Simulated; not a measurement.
This Zn2SnO3 structure is the end of a relaxation. The cell was found from a proposed guess, not taken from experiment.

Theory: DFT PBE, scalar-relativistic, plane waves, PAW. Cutoff 420 eV, Γ-centred mesh, Gaussian smearing, no spin polarisation.

```xyz
6
Lattice="-1.7054 1.7054 7.4702 1.7054 -1.7054 7.4702 1.7054 1.7054 -7.4702" Properties=species:S:1:pos:R:3 pbc="T T T"
Zn    0.0000    0.0000   10.1356
Zn    0.0000    0.0000    4.8048
Sn    0.0000    0.0000    0.0000
O     0.0000    1.7054    3.7351
O     1.7054    0.0000    1.5889
O     1.7054    0.0000    5.8813
```

Formation energies are uncorrected and refer to the elements' standard structures at the same level (O₂ as a molecule). The references include grey tin.

**Question.** Find its symmetry and describe it.

**Answer.** I-4m2 (No. 119), with Zn and Sn ordered on zinc blende sites. Conventional cell: a = 3.411 Å, c = 14.940 Å. Zn is surrounded by 4 O at 2.01–2.02 Å; around Sn lie 4 O at 2.33 Å; O on a site of symmetry -4m2 is surrounded by 4 Zn at 2.01 Å; around O on a site of symmetry 2mm lie 2 Zn at 2.02 Å and 2 Sn at 2.33 Å.

**Question.** How far does it lie from the elements in energy?

**Answer.** −1.17 eV/atom.

**Question.** Is it a metal?

**Answer.** Yes, bands cross the Fermi level on the 12×12×12 mesh, though with few states there, as in a semimetal.

The last run used a 12×12×12 mesh for its 6-atom cell and Gaussian smearing of 0.10 eV. The zero gap may come from the functional, which often closes small gaps. A structure relaxed within its symmetry needn't be a true minimum. Another cell of the same search, in Cm, lies 87 meV/atom lower, so this cell isn't the stable form at this level.

Run times: 3 of the runs behind this (PBE cell relaxation; inputs of 6 to 12 atoms) needed 35 s to 5.4 min of wall time each, on 1 to 4 threads of Intel Xeon at 2.7 GHz. Launch command of the longest: `dft run input.yaml --threads 1 --pin off --max-ram 2560MiB --backend cpu --events-out ev --progress --plain --runs-dir out`. The hosts were shared with other jobs. The program was a development build.
